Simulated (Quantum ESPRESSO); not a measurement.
TiP under changes of volume

One of the cells (21.376 Å³/atom); the others are scaled copies at fixed shape and fractional positions:

```
Ti P
1.0
     0.00000    2.77530    2.77530
     2.77530    0.00000    2.77530
     2.77530    2.77530    0.00000
Ti P
1 1
Direct
  0.50000 0.50000 0.50000
  0.25000 0.25000 0.25000
```

The cell was built by a generator and needn't be a form met in nature.

```yaml
Program: Quantum ESPRESSO 7.5
Functional: PBE
Potentials_or_basis: SSSP 1.3 efficiency PBE
Cutoff: 748 eV
Density_cutoff: 5987 eV
k_mesh: 8 × 8 × 8
Occupations: fermi-dirac, width 0.05 eV
Spin: no spin polarisation
```

```csv
volume (Å³/atom),energy over the lowest point (meV/atom),pressure (GPa)
20.094,23.25,6.1
20.521,10.02,3.9
20.949,2.44,1.9
21.376,0.00,0.0
21.804,?,?
22.231,8.64,-3.1
22.659,18.89,-4.5
```

Question: What does the run at 21.804 Å³/atom give?

Answer: Energy over the lowest point 2.21 meV/atom; pressure -1.6 GPa.

Worked out: A Birch-Murnaghan fit of order 3 (a polynomial in V^(-2/3)) to the other rows has its minimum at 21.38 Å³/atom with B0 = V·E''(V) = 87 GPa and B' = 4.0. It gives 2.22 meV/atom at 21.804 Å³/atom, against the run's 2.21, and -dE/dV = -1.6 GPa, against -1.6.

Energies are extrapolated to zero smearing.

Time and hardware: 7 timed runs behind this (PBE single point; inputs of 2 atoms) needed 34 to 40 s of wall time each (median 37 s), on one thread of AMD EPYC (Zen 3). Launch command: `OMP_NUM_THREADS=1 pw.x -in pw.in > pw.out`. The hosts were shared with other jobs.
